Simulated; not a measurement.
## Energy ranking of TaBi₂O₂ structures

The calculation used an electronic-structure code, DFT PBE, scalar-relativistic, plane waves, PAW. Settings: cutoff 420 eV, Γ-centred meshes spaced at most about 0.3 Å⁻¹, and about 0.25 Å⁻¹ or finer for metals (2π included), Gaussian smearing. No spin polarisation.

Formation energies are uncorrected and refer to the elements' standard structures at the same level (O₂ as a molecule).

All energies are static (0 K, no zero-point motion). The comparison covers the computed candidates alone. For metals, differences of a few meV/atom aren't resolved. No dispersion correction is applied, so the spacing and binding between layers, chains or molecules are poorly described (R-3m at 21.2 Å³/atom, P-3m1), and this can change margins and order among such cells. Spin–orbit coupling, which can matter for Bi and Ta, is left out. In C2, R-3m at 20.1 Å³/atom, R-3m at 21.2 Å³/atom, P-3m1, I4/mmm an odd number of electrons in the primitive cell allows no gap without spin; a larger cell or a magnetic state could open one. A magnetic state wasn't ruled out in cells without spin, among them C2, R-3m at 20.1 Å³/atom, R-3m at 21.2 Å³/atom, P-3m1, I4/mmm.

Invented guesses were relaxed alike, and ends that match in structure were merged. ΔE counts from the first row. Coordination counts O atoms around Bi and Ta (those within 1.25 times the shortest such distance or 1.15 times the sum of covalent radii; a plus sign parts nearer from farther groups; the shortest distance is added where it is long for a bond).

| # | reached from | type and space group | atoms | Å³/atom | coordination | ΔE (meV/atom) | gap on mesh (eV) |
| --- | --- | --- | --- | --- | --- | --- | --- |
| 1 | CoH2O2 type (C2) | C2 (No. 5) | 5 | 23.7 | Ta 4, Bi 2+2 from 3.4 Å | 0 | 0.00 |
| 2 | random cell | R-3m (No. 166) | 5 | 20.1 | Ta 6, Bi 3 from 3.4 Å | 99 | 0.00 |
| 3 | Nb2CS2 type (R-3m) | R-3m (No. 166) | 5 | 21.2 | Ta 6, Bi 3 from 3.8 Å | 152 | 0.00 |
| 4 | a cell proposed by chemical analogy | P-3m1 (No. 164) | 5 | 22.4 | Ta 6, Bi 3 from 4.0 Å | 155 | 0.00 |
| 5 | a cell proposed by chemical analogy | I4/mmm (No. 139) | 5 | 19.5 | Ta 4, Bi 4 from 3.2 Å | 194 | 0.00 |

The lowest: Space group C2 (No. 5), monoclinic, a = 5.442 Å, b = 5.454 Å, c = 8.254 Å, β = 104.4°. Around Ta lie 4 O at 1.95–1.96 Å and 2 Bi at 3.22 Å; Bi is surrounded by 4 Bi at 3.10–3.21 Å, 1 Ta at 3.22 Å and 2 O at 3.40–3.55 Å; O is surrounded by 2 Ta at 1.95–1.96 Å, 4 O at 2.79–2.82 Å and 2 Bi at 3.40–3.55 Å. Its energy over the elements is −1.31 eV/atom. A negative formation energy is needed for stability but isn't enough: competing phases decide. An observed structure of this formula, if there is one, may be missing.

```
Ta Bi O
1.0
     2.72098   -2.72706    0.00000
     2.72098    2.72706    0.00000
    -2.05605    0.00000    7.99375
Ta Bi O
1 2 2
Direct
  0.03169 0.96831 0.00000
  0.84278 0.74404 0.59968
  0.25596 0.15722 0.40032
  0.51355 0.95792 0.95853
  0.04208 0.48645 0.04147
```

The second: Space group R-3m (No. 166), trigonal, a = 3.402 Å, c = 30.082 Å. Around Ta lie 6 O at 2.09 Å, 6 Ta at 3.40 Å and 2 Bi at 3.46 Å; around Bi lie 3 O at 3.39 Å, 6 Bi at 3.40 Å, 1 Ta at 3.46 Å and 3 Bi at 3.67 Å; O is surrounded by 3 Ta at 2.09 Å, 3 O at 2.42 Å, 3 Bi at 3.39 Å and 6 O at 3.40 Å. Counting O atoms around Bi and Ta, the first has Ta 4, Bi 2+2 from 3.4 Å and the second has Ta 6, Bi 3 from 3.4 Å. Cells relaxed within their symmetry can be saddle points. Some candidate types were left out of the draw beforehand, so a known form may be missing.
